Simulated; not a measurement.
Level of theory: DFT PBE, scalar-relativistic, plane waves, PAW. All cells share a 420 eV cutoff and Γ-centred k meshes spaced at most about 0.3 Å⁻¹ (about 0.25 or finer for metals, 2π included). No spin polarisation.

Temperature and zero-point effects are left out.

Question: Order these relaxed structures of Ir2Rh3 by energy, lowest first, with the energy over the lowest of them.
A.

```
CELL_PARAMETERS angstrom
2.73520 0.00000 0.00000
-1.36760 2.36875 0.00000
0.00000 0.00000 22.05160
ATOMIC_POSITIONS crystal
Ir 0.00000 0.00000 0.89914
Ir 0.00000 0.00000 0.10086
Ir 0.00000 0.00000 0.50000
Ir 0.33333 0.66667 0.00000
Rh 0.00000 0.00000 0.30063
Rh 0.00000 0.00000 0.69937
Rh 0.33333 0.66667 0.79912
Rh 0.33333 0.66667 0.20088
Rh 0.33333 0.66667 0.40047
Rh 0.33333 0.66667 0.59953
```

B.

```
CELL_PARAMETERS angstrom
2.73473 0.00000 0.00000
-1.36736 2.36834 0.00000
0.00000 0.00000 22.03529
ATOMIC_POSITIONS crystal
Ir 0.00000 0.00000 0.00000
Ir 0.33333 0.66667 0.29954
Ir 0.33333 0.66667 0.50000
Ir 0.33333 0.66667 0.70046
Rh 0.00000 0.00000 0.79984
Rh 0.00000 0.00000 0.20016
Rh 0.00000 0.00000 0.39987
Rh 0.00000 0.00000 0.60013
Rh 0.33333 0.66667 0.90050
Rh 0.33333 0.66667 0.09950
```

Answer: B (0 meV/atom), A (12 meV/atom). Forms: B P-6m2; A P-6m2. Counting all near atoms (those within 1.25 times the shortest distance at each site): B has Ir 12, Rh 12; A has Ir 12, Rh 12. Both come from invented guesses. Shaken at random and relaxed again, B came back. Even the lowest of the cells shown lies +0.03 eV/atom against the elements.

For metals, differences of a few meV/atom aren't resolved. Spin–orbit coupling, which can matter for Ir, is left out. Cells without such a test can be saddle points. Some structure types and database cells were kept out of the candidates from the start, so a known form may be missing.
